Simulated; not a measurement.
A relaxation computed with an electronic-structure code, from input to last step.

```yaml
crystal:
  lattice:
    - [4.8746681848, 0.0, 0.0]
    - [0.0, 4.8746681848, 0.0]
    - [0.0, 0.0, 4.8746681848]
  atoms:
    - { symbol: Na, position: [0.0, 0.0, 0.0] }
    - { symbol: Na, position: [0.5, 0.5, 0.5] }
    - { symbol: Cr, position: [0.0, 0.5, 0.25], spin: 0.37 }
    - { symbol: Cr, position: [0.0, 0.5, 0.75], spin: 0.37 }
    - { symbol: Cr, position: [0.25, 0.0, 0.5], spin: 0.37 }
    - { symbol: Cr, position: [0.75, 0.0, 0.5], spin: 0.37 }
    - { symbol: Cr, position: [0.5, 0.75, 0.0], spin: 0.37 }
    - { symbol: Cr, position: [0.5, 0.25, 0.0], spin: 0.37 }
basis:
  ecutwfc: 420
kpoints:
  mp_grid: { grid: [4, 4, 4] }
hamiltonian:
  xc: pbe
scf:
  occupations: { method: gaussian, width: 0.1 }
  lower_state_search: "off"
output:
  forces: true
  stress: true
  eigenvalues: true
  populations: true
magnetization:
  spin_polarized: true
relax:
  adjacent_minimum: "off"
  f_tol: 0.04
  max_steps: 70
  cell: { stress_tol: 0.4 }
```

```bash
dft run input.yaml --threads 1 --pin off --max-ram 2560MiB --backend cpu --events-out ev --progress --plain --runs-dir out
```

Computed with DFT PBE, scalar-relativistic, plane waves, PAW.

Of 4 frames 4 are shown, positions in Å and forces in eV/Å; the SCF threshold varies from step to step. Steps run on the plane waves of an earlier cell, with a Pulay correction in the pressure. The basis is chosen afresh for the last frame, the zero of the energies, and at times for earlier ones too; energy and pressure step there, also at an unchanged geometry.

```xyz
8
Lattice="4.8747 0.0000 0.0000 0.0000 4.8747 0.0000 0.0000 0.0000 4.8747" Properties=species:S:1:pos:R:3:forces:R:3 pbc="T T T" step=1 free_energy_over_end_meV_per_atom=38.48 pressure_GPa=-9.39
Na    0.0000    0.0000    0.0000    0.0000    0.0000    0.0000
Na    2.4373    2.4373    2.4373    0.0000    0.0000    0.0000
Cr    0.0000    2.4373    1.2187    0.0000    0.0000    0.0000
Cr    0.0000    2.4373    3.6560    0.0000    0.0000    0.0000
Cr    1.2187    0.0000    2.4373    0.0000    0.0000    0.0000
Cr    3.6560    0.0000    2.4373    0.0000    0.0000    0.0000
Cr    2.4373    3.6560    0.0000    0.0000    0.0000    0.0000
Cr    2.4373    1.2187    0.0000    0.0000    0.0000    0.0000
8
Lattice="4.7474 0.0000 0.0000 0.0000 4.7474 0.0000 0.0000 0.0000 4.7474" Properties=species:S:1:pos:R:3:forces:R:3 pbc="T T T" step=2 free_energy_over_end_meV_per_atom=-0.09 pressure_GPa=-0.81
Na    0.0000    0.0000    0.0000    0.0000    0.0000    0.0000
Na    2.3737    2.3737    2.3737    0.0000    0.0000    0.0000
Cr    0.0000    2.3737    1.1869    0.0000    0.0000    0.0000
Cr    0.0000    2.3737    3.5606    0.0000    0.0000    0.0000
Cr    1.1869    0.0000    2.3737    0.0000    0.0000    0.0000
Cr    3.5606    0.0000    2.3737    0.0000    0.0000    0.0000
Cr    2.3737    3.5606    0.0000    0.0000    0.0000    0.0000
Cr    2.3737    1.1869    0.0000    0.0000    0.0000    0.0000
8
Lattice="4.7362 0.0000 0.0000 0.0000 4.7362 0.0000 0.0000 0.0000 4.7362" Properties=species:S:1:pos:R:3:forces:R:3 pbc="T T T" step=3 free_energy_over_end_meV_per_atom=-0.31 pressure_GPa=0.14
Na    0.0000    0.0000    0.0000    0.0000    0.0000    0.0000
Na    2.3681    2.3681    2.3681    0.0000    0.0000    0.0000
Cr    0.0000    2.3681    1.1840    0.0000    0.0000    0.0000
Cr    0.0000    2.3681    3.5521    0.0000    0.0000    0.0000
Cr    1.1840    0.0000    2.3681    0.0000    0.0000    0.0000
Cr    3.5521    0.0000    2.3681    0.0000    0.0000    0.0000
Cr    2.3681    3.5521    0.0000    0.0000    0.0000    0.0000
Cr    2.3681    1.1840    0.0000    0.0000    0.0000    0.0000
8
Lattice="4.7362 0.0000 0.0000 0.0000 4.7362 0.0000 0.0000 0.0000 4.7362" Properties=species:S:1:pos:R:3:forces:R:3 pbc="T T T" step=4 free_energy_over_end_meV_per_atom=0.00 pressure_GPa=0.17
Na    0.0000    0.0000    0.0000    0.0000    0.0000    0.0000
Na    2.3681    2.3681    2.3681    0.0000    0.0000    0.0000
Cr    0.0000    2.3681    1.1840    0.0000    0.0000    0.0000
Cr    0.0000    2.3681    3.5521    0.0000    0.0000    0.0000
Cr    1.1840    0.0000    2.3681    0.0000    0.0000    0.0000
Cr    3.5521    0.0000    2.3681    0.0000    0.0000    0.0000
Cr    2.3681    3.5521    0.0000    0.0000    0.0000    0.0000
Cr    2.3681    1.1840    0.0000    0.0000    0.0000    0.0000
```

The start puts this composition into another compound's structure type, which needn't suit it. At the end the space group is Pm-3n (tolerance 0.05 Å).

It took 68 s on 1 thread of Arm Neoverse V2 (shared host), peak memory 0.47 GiB.

The k mesh is coarse.